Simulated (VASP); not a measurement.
# BaTiO₃, Born charge from the Berry-phase polarisation: which settings are enough?

BaTiO₃, P4mm (no. 99), 5 atoms in the cell. LDA, Born charge from Berry-phase polarisation; PAW potentials Ba_sv, Ti_sv, O (LDA set). VASP 6.6.1.

Wanted: Born charge by displacement within 0.02 e.

Geometry: relaxed with this functional; Atom moved (from 0): 4.

The series start from k mesh: 6x6x6; Displacement (Å): 0.02; Plane-wave cutoff (eV): 520; SCF threshold (eV): 1e-7; Precision mode: Accurate. Each series keeps the choices made before it, and each single choice may use up half of a tolerance. Times cover all steps of a run.

## k mesh

| k mesh | Born charge by displacement (e) | Time (s) |
|---|---|---|
| 2x2x2 | -2.237 | 993 |
| 4x4x4 | -2.075 | 1012 |
| 6x6x6 | -2.069 | 1079 |
| 8x8x8 | -2.072 | 1144 |
| 10x10x10 (reference) | -2.075 | 1287 |

## Displacement (Å)

| Displacement (Å) | Born charge by displacement (e) | Time (s) |
|---|---|---|
| 0.02 | -2.075 | 1012 |
| 0.005 | -2.074 | 1013 |
| 0.05 | -2.073 | 1012 |

## Plane-wave cutoff (eV)

| Plane-wave cutoff (eV) | Born charge by displacement (e) | Time (s) |
|---|---|---|
| 320 | -2.078 | 204 |
| 400 | -2.074 | 476 |
| 460 | -2.075 | 534 |
| 520 | -2.075 | 1012 |
| 640 (reference) | -2.075 | 1096 |

## SCF threshold (eV)

| SCF threshold (eV) | Born charge by displacement (e) |
|---|---|
| 0.001 | -2.077 |
| 0.0001 | -2.077 |
| 1e-5 | -2.078 |
| 1e-7 (reference) | -2.078 |

## Precision mode

| Precision mode | Born charge by displacement (e) | Time (s) |
|---|---|---|
| Accurate | -2.077 | 200 |
| Normal | -2.077 | 199 |
| Single | -2.077 | 200 |

## Question

The rows run from the loosest to the tightest (no order: displacement, precision mode). For each series: choose the loosest value from which every tighter one stays within half of the tolerance; where there is no order, keep the first row unless others stay within half of the tolerance and take at least 30 % less time, and then take the fastest.

## Answer

- k mesh: 4x4x4
- Displacement (Å): 0.02
- Plane-wave cutoff (eV): 320
- SCF threshold (eV): 0.001
- Precision mode: Accurate

## All choices together

| Input | Born charge by displacement (e) |
|---|---|
| program defaults, k mesh 4x4x4 (naive) | no result |
| chosen settings | -2.077 |
| reference settings throughout | -2.075 |

The tolerance is met.

## The input

INCAR.step1:
```
PREC     = Accurate       # precision mode
ENCUT    = 320            # plane-wave cutoff, eV
EDIFF    = 1E-8           # SCF threshold, eV
ISMEAR   = 0              # smearing method
SIGMA    = 0.02           # smearing width, eV
LREAL    = False          # projectors in reciprocal space
LASPH    = True           # aspherical terms in the spheres
ALGO     = Normal         # electronic algorithm
NELM     = 120            # most SCF steps
LWAVE    = False          # write WAVECAR
LCHARG   = False          # write CHGCAR
GGA      = CA             # functional
LEPSILON = True           # dielectric tensor by DFPT
KPAR     = 4             
```

INCAR.step2, as INCAR.step1 but for:
```
- EDIFF = 1E-8
- LEPSILON = True
- KPAR = 4
+ EDIFF = 0.001
+ LCALCPOL = True
+ DIPOL = 0.127 0.213 0.319
+ KPAR = 1
```

KPOINTS.step1:
```
k-points
0
Gamma
  8 8 8
```

KPOINTS.step2:
```
Automatic mesh
0
Gamma
  4 4 4
  0 0 0
```

POSCAR.step1:
```
BaTiO3
1.0
    3.9415839924      0.0000000000      0.0000000000
    0.0000000000      3.9415839924      0.0000000000
    0.0000000000      0.0000000000      3.9908560688
Ba Ti O
1 1 3
Direct
    0.0000000000      0.0000000000      0.0018684665
    0.5000000000      0.5000000000      0.4889650378
    0.0000000000      0.5000000000      0.5148894691
    0.5000000000      0.0000000000      0.5148894691
    0.5000000000      0.5000000000      0.0223875576
```

POSCAR.step2:
```
BaO3Ti
 1.0000000000000000
     3.9415839923979279    0.0000000000000000    0.0000000000000000
     0.0000000000000000    3.9415839923979279    0.0000000000000000
     0.0000000000000000   -0.0000000000000000    3.9908560687585184
 Ba  Ti  O
   1   1   3
Direct
  0.0000000000000000  0.0000000000000000  0.0018684664633126
  0.5000000000000000  0.5000000000000000  0.4889650378403437
  0.0000000000000000  0.5000000000000000  0.5148894690720206
  0.5000000000000000  0.0000000000000000  0.5148894690720206
  0.4949258978018548  0.5000000000000000  0.0223875575523163
```

POSCAR.step3:
```
BaO3Ti
 1.0000000000000000
     3.9415839923979279    0.0000000000000000    0.0000000000000000
     0.0000000000000000    3.9415839923979279    0.0000000000000000
     0.0000000000000000   -0.0000000000000000    3.9908560687585184
 Ba  Ti  O
   1   1   3
Direct
  0.0000000000000000  0.0000000000000000  0.0018684664633126
  0.5000000000000000  0.5000000000000000  0.4889650378403437
  0.0000000000000000  0.5000000000000000  0.5148894690720206
  0.5000000000000000  0.0000000000000000  0.5148894690720206
  0.5050741021981451  0.5000000000000000  0.0223875575523163
```

Commands (each step's output is kept before the next begins):
```
cat potpaw_LDA.64/Ba_sv/POTCAR potpaw_LDA.64/Ti_sv/POTCAR potpaw_LDA.64/O/POTCAR > POTCAR
cp INCAR.step1 INCAR
cp KPOINTS.step1 KPOINTS
cp POSCAR.step1 POSCAR
mpirun -np 4 vasp_std > vasp.out
rm WAVECAR CHG
cp INCAR.step2 INCAR
cp KPOINTS.step2 KPOINTS
cp POSCAR.step2 POSCAR
mpirun -np 4 vasp_std > vasp.out
rm WAVECAR CHG
cp POSCAR.step3 POSCAR
mpirun -np 4 vasp_std > vasp.out
```

Limits: the times include a perturbation run on a fixed dense mesh, made for comparison, which the Berry-phase charge doesn't need; differences of forces, stresses or dipoles magnify SCF noise, so a threshold of 1e-7 eV is safer than a looser one that happens to pass; the cell was relaxed beforehand at a higher cutoff and on a dense mesh; whether these settings would do for relaxing it wasn't tried.

The chosen input took VASP 6.6.1 200 s on 4 cores (Intel Xeon Platinum 8375C @ 2.90GHz (Ice Lake)), a shared host.

## An input that fails: wide smearing, so the filled bands are not separate

VASP's message: The calculation of the macroscopic polarization by means of the Berry-phase expressions (LCALCPOL=.TRUE.) requires your system to be insulating. This does not seem to be the case. VASP will skip this part of your ….

Changes against the starting input:
```
(steps 2 and 3)
- ISMEAR = 0
- SIGMA = 0.02
+ ISMEAR = -1
+ SIGMA = 1.0
```
